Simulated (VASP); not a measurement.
# NaCl (Fm-3m) in VASP: settings compared

Aim: see how the results for NaCl move with the level of theory and the settings. Levels: PBE, LDA. Tasks: elastic constants, phonons.

All numbers are computed with VASP 6.6.1; they aren't measurements. Logs are shortened: lines on timing, memory, paths and dates and some standing lists are left out, and cuts for length are marked.

**1. The structure**

The structure is cubic, space group Fm-3m (No. 225). Conventional cell: a = 5.359 Å, b = 5.359 Å, c = 5.359 Å, α = 90.00°, β = 90.00°, γ = 90.00°. Na (site symmetry m-3m) is surrounded by 6 Cl at 2.68 Å. Around Cl (site symmetry m-3m) lie 6 Na at 2.68 Å.

**2. Elastic constants, PBE**

POSCAR reads:

```
NaCl
1.0
   -0.0000000000      2.6793134970      2.6793134970
    2.6793134970     -0.0000000000      2.6793134970
    2.6793134970      2.6793134970      0.0000000000
  Na              Cl
     1     1
Direct
     0.0000000000000000    1.0000000000000000    0.0000000000000000
     0.5000000000000000    0.5000000000000000    0.5000000000000000
```

INCAR.step1 reads:

```
ALGO = Normal ; EDIFF = 1E-8
EDIFFG = -0.002 ; ENCUT = 600
GGA = PE ; IBRION = 2
ISIF = 3 ; ISMEAR = 0
LASPH = T ; LCHARG = F
LREAL = F ; LWAVE = F
NELM = 80 ; NSW = 40
PREC = Accurate ; PSTRESS = 66.6
SIGMA = 0.03
```

INCAR.step2 reads:

```
ALGO = Normal ; EDIFF = 1E-8
ENCUT = 600 ; GGA = PE
IBRION = 6 ; ISIF = 3
ISMEAR = 0 ; LASPH = T
LCHARG = F ; LREAL = F
LWAVE = F ; NELM = 80
NFREE = 2 ; NSW = 1
POTIM = 0.015 ; PREC = Accurate
PSTRESS = 66.6 ; SIGMA = 0.03
```

KPOINTS reads:

```
k-points
0
Gamma
  8 8 8
```

Potentials or basis: VASP PAW PBE potentials, release 64 (Na_pv, Cl).

The run is started by

```
$ cat potpaw_PBE.64/Na_pv/POTCAR potpaw_PBE.64/Cl/POTCAR > POTCAR
$ cp INCAR.step1 INCAR
$ mpirun -np 1 vasp_std > vasp.out
$ cp CONTCAR POSCAR
$ cp INCAR.step2 INCAR
$ mpirun -np 1 vasp_std > vasp.out
```

OUTCAR:

```text
EDIFF = 1E-8
   ENCUT = 600
   GGA = PE
   IBRION = 6
   ISIF = 3
   ISMEAR = 0
   LASPH = T
   LREAL = F
   NELM = 80
   NFREE = 2
   NSW = 1
   POTIM = 0.015
   PREC = Accurate
   PSTRESS = 66.6

 ion  position               nearest neighbor table
   1  0.000  0.000  0.000-   2 2.68   2 2.68   2 2.68   2 2.68   2 2.68   2 2.68
   2  0.500  0.500  0.500-   1 2.68   1 2.68   1 2.68   1 2.68   1 2.68   1 2.68

  LATTYP: Found a face centered cubic cell.
 ALAT       =     5.3586269940

  Lattice vectors:

 A1 = (   0.0000000000,   2.6793134970,   2.6793134970)
 A2 = (   2.6793134970,   0.0000000000,   2.6793134970)
 A3 = (   2.6793134970,   2.6793134970,   0.0000000000)

Analysis of symmetry for initial positions (statically):
=====================================================================
 Subroutine PRICEL returns:
 Original cell was already a primitive cell.

 Routine SETGRP: Setting up the symmetry group for a
 face centered cubic supercell.

 Subroutine GETGRP returns: Found 48 space group operations
 (whereof 48 operations were pure point group operations)
 out of a pool of 48 trial point group operations.

The static configuration has the point symmetry O_h .

Analysis of symmetry for dynamics (positions and initial velocities):
=====================================================================
 Subroutine PRICEL returns:
 Original cell was already a primitive cell.

 Routine SETGRP: Setting up the symmetry group for a
 face centered cubic supercell.

 Subroutine GETGRP returns: Found 48 space group operations
 (whereof 48 operations were pure point group operations)
 out of a pool of 48 trial point group operations.

The dynamic configuration has the point symmetry O_h .

 Subroutine INISYM returns: Found 48 space group operations
 (whereof 48 operations are pure point group operations),
 and found     1 'primitive' translations

[... 678 lines left out ...]
      1     -20.3621      2.00000
      2     -20.3298      2.00000
      3     -20.3224      2.00000
      4     -12.2308      2.00000
      5      -1.8401      2.00000
      6      -0.7361      2.00000
      7      -0.2888      2.00000
      8       8.9674      0.00000
      9      10.3485      0.00000
     10      11.2539      0.00000
     11      12.5451      0.00000

 [... further k-points ...]

------------------------ aborting loop because EDIFF is reached ----------------------------------------

  FORCE on cell =-STRESS in cart. coord.  units (eV):
  Direction    XX          YY          ZZ          XY          YZ          ZX
  --------------------------------------------------------------------------------------
  -------------------------------------------------------------------------------------
  Total        1.6006720      1.5965081      1.5965081      0.0000000      0.0000000      0.0000000
  in kB       66.6672176     66.4937926     66.4937926      0.0000000      0.0000000      0.0000000
  external PRESSURE =      -0.0483991 kB  Pullay stress =      66.6000000 kB
[... 21 lines left out ...]
  energy  without entropy=       -6.6420203419  energy(sigma->0) =       -6.64202034

  enthalpy is  TOTEN    =        -5.0429622627 eV   P V=        1.5990580791

 INTERNAL STRAIN TENSORS FROM STRAINED CELLS
 ============================================

 INTERNAL STRAIN TENSOR FOR ION    1 for displacements in x,y,z  (eV/Angst):
          X           Y           Z          XY          YZ          ZX
  --------------------------------------------------------------------------------
  x     0.00000    -0.00000    -0.00000     0.00000    -0.00000     0.00000
  y     0.00000     0.00000     0.00000    -0.00000     0.00000    -0.00000
  z     0.00000     0.00000    -0.00000     0.00000     0.00000     0.00000

 INTERNAL STRAIN TENSORS FROM DISPLACED ATOMS
 ============================================

 INTERNAL STRAIN TENSOR FOR ION    1 for displacements in x,y,z  (eV/Angst):
          X           Y           Z          XY          YZ          ZX
  --------------------------------------------------------------------------------
  x     0.00000     0.00000     0.00000     0.00000     0.00000     0.00000
  y     0.00000     0.00000     0.00000     0.00000     0.00000     0.00000
  z     0.00000     0.00000     0.00000     0.00000     0.00000     0.00000

 INTERNAL STRAIN TENSOR FOR ION    2 for displacements in x,y,z  (eV/Angst):
          X           Y           Z          XY          YZ          ZX
  --------------------------------------------------------------------------------
  x     0.00000     0.00000     0.00000     0.00000     0.00000     0.00000
  y     0.00000     0.00000     0.00000     0.00000     0.00000     0.00000
  z     0.00000     0.00000     0.00000     0.00000     0.00000     0.00000

 Eigenvectors and eigenvalues of the dynamical matrix
 ----------------------------------------------------

   1 f  =    6.928254 THz    43.531505 2PiTHz  231.101685 cm-1    28.652944 meV
             X         Y         Z           dx          dy          dz
      0.000000  0.000000  0.000000     0.000000    0.778769    0.000000
      2.679313  2.679313  2.679313     0.000000   -0.627310    0.000000
[... 21 lines left out ...]
   6 f/i=    0.001017 THz     0.006388 2PiTHz    0.033913 cm-1     0.004205 meV
             X         Y         Z           dx          dy          dz
      0.000000  0.000000  0.000000     0.000000    0.000000   -0.627310
      2.679313  2.679313  2.679313     0.000000    0.000000   -0.778769

--------------------------------------------------------------------------------------------------------

 ELASTIC MODULI CONTR FROM IONIC RELAXATION (kBar)
 Direction    XX          YY          ZZ          XY          YZ          ZX
 --------------------------------------------------------------------------------
 XX           0.0000      0.0000      0.0000      0.0000      0.0000      0.0000
 YY           0.0000      0.0000      0.0000      0.0000      0.0000      0.0000
 ZZ           0.0000      0.0000      0.0000      0.0000      0.0000      0.0000
 XY           0.0000      0.0000      0.0000      0.0000      0.0000      0.0000
 YZ           0.0000      0.0000      0.0000      0.0000      0.0000      0.0000
 ZX           0.0000      0.0000      0.0000      0.0000      0.0000      0.0000
 --------------------------------------------------------------------------------

 TOTAL ELASTIC MODULI (kBar)
 Direction    XX          YY          ZZ          XY          YZ          ZX
 --------------------------------------------------------------------------------
 XX        1059.8337    147.7430    147.7430     -0.0000      0.0000      0.0000
 YY         147.7430   1059.8337    147.7430     -0.0000      0.0000      0.0000
 ZZ         147.7430    147.7430   1059.8337     -0.0000     -0.0000      0.0000
 XY          -0.0000     -0.0000     -0.0000    129.9827      0.0000     -0.0000
 YZ           0.0000      0.0000     -0.0000      0.0000    129.9827      0.0000
 ZX           0.0000      0.0000      0.0000     -0.0000      0.0000    129.9827
 --------------------------------------------------------------------------------
```

OUTCAR.step1:

```text
EDIFF = 1E-8
   EDIFFG = -0.002
   ENCUT = 600
   GGA = PE
   IBRION = 2
   ISIF = 3
   ISMEAR = 0
[... 562 lines left out ...]
      0.00000      0.00000      0.00000         0.000000      0.000000     -0.000000
      2.67931      2.67931      2.67931        -0.000000      0.000000      0.000000
 -----------------------------------------------------------------------------------
    total drift:                               -0.000000      0.000000      0.000000

  FREE ENERGIE OF THE ION-ELECTRON SYSTEM (eV)
  ---------------------------------------------------
  free  energy   TOTEN  =        -6.6423285861 eV

  energy  without entropy=       -6.6423285861  energy(sigma->0) =       -6.64232859

  enthalpy is  TOTEN    =        -5.0432705070 eV   P V=        1.5990580791

 reached required accuracy - stopping structural energy minimisation
```

OSZICAR.step1:

```text
N       E                     dE             d eps       ncg     rms          rms(c)
DAV:   1     0.105985347998E+03    0.10599E+03   -0.83705E+03   641   0.151E+03
DAV:   2     0.156505376230E+01   -0.10442E+03   -0.98294E+02   732   0.322E+02
DAV:   3    -0.665573129785E+01   -0.82208E+01   -0.81702E+01   779   0.863E+01
DAV:   4    -0.681892061861E+01   -0.16319E+00   -0.16302E+00   718   0.130E+01
DAV:   5    -0.682261635847E+01   -0.36957E-02   -0.36955E-02   824   0.195E+00    0.225E+00
DAV:   6    -0.665038193265E+01    0.17223E+00   -0.32547E-01   779   0.431E+00    0.172E+00
DAV:   7    -0.663780352160E+01    0.12578E-01   -0.89940E-02   770   0.227E+00    0.113E+00
DAV:   8    -0.664229978996E+01   -0.44963E-02   -0.79400E-03   686   0.106E+00    0.232E-01
DAV:   9    -0.664224267044E+01    0.57120E-04   -0.16830E-04   798   0.146E-01    0.104E-01
DAV:  10    -0.664233120199E+01   -0.88532E-04   -0.17421E-04   680   0.163E-01    0.272E-02
DAV:  11    -0.664232790696E+01    0.32950E-05   -0.13776E-05   768   0.509E-02    0.228E-03
DAV:  12    -0.664232845476E+01   -0.54780E-06   -0.97408E-07   683   0.141E-02    0.105E-03
DAV:  13    -0.664232872423E+01   -0.26947E-06   -0.17725E-07   713   0.351E-03    0.267E-03
DAV:  14    -0.664232858423E+01    0.14000E-06   -0.48280E-08   740   0.174E-03    0.114E-04
DAV:  15    -0.664232858607E+01   -0.18354E-08   -0.10738E-09   385   0.359E-04
   1 F= -.50432705E+01 E0= -.50432705E+01  d E =-.504327E+01
```

Wall time 10 min (1 thread of Intel Xeon Platinum 8259CL at 2.50GHz (Skylake/Cascade Lake), shared host); peak memory 0.26 GiB.

Results:

```yaml
Elastic_constants_C11_C12_C44: 113, 21, 13 GPa
Voigt_bulk_modulus: 52 GPa
Highest_phonon_frequency_at_Γ_LO-TO_splitting_left_out: 231 cm⁻¹
```

Phonon frequencies in cm⁻¹ (negative: imaginary):
```tsv
q point	frequencies
(0.000, 0.000, 0.000)	0 0 0 231 231 231
```

Elastic tensor in Voigt notation (GPa, in the Cartesian axes of the cell as first typed):
```
113  21  21   0   0   0
 21 113  21   0   0   0
 21  21 113   0   0   0
  0   0   0  13   0   0
  0   0   0   0  13   0
  0   0   0   0   0  13
```

Clamped-ion elastic tensor (GPa):
```
113  21  21   0   0   0
 21 113  21   0   0   0
 21  21 113   0   0   0
  0   0   0  13   0   0
  0   0   0   0  13   0
  0   0   0   0   0  13
```

Pressure term: the cell is under a pressure of 6.7 GPa, the mean of the first three numbers on the first "in kB" line of OUTCAR. That line isn't among those quoted here. By convention, VASP's IBRION = 6 tables give the curvature of the energy in logarithmic strain, while the moduli and stability follow from the slopes of stress against strain. In a stressed cell the two differ by the pressure in the nine constants of the upper-left block (C11, C12, …, C33). So 6.7 GPa was added to those nine, and the others, such as C44, are unchanged. That makes C11 113 GPa in place of 106, and the Voigt bulk modulus 52 GPa in place of 45. The table in the OUTCAR excerpt is as VASP printed it.

(Continued in part 2 of 2.)
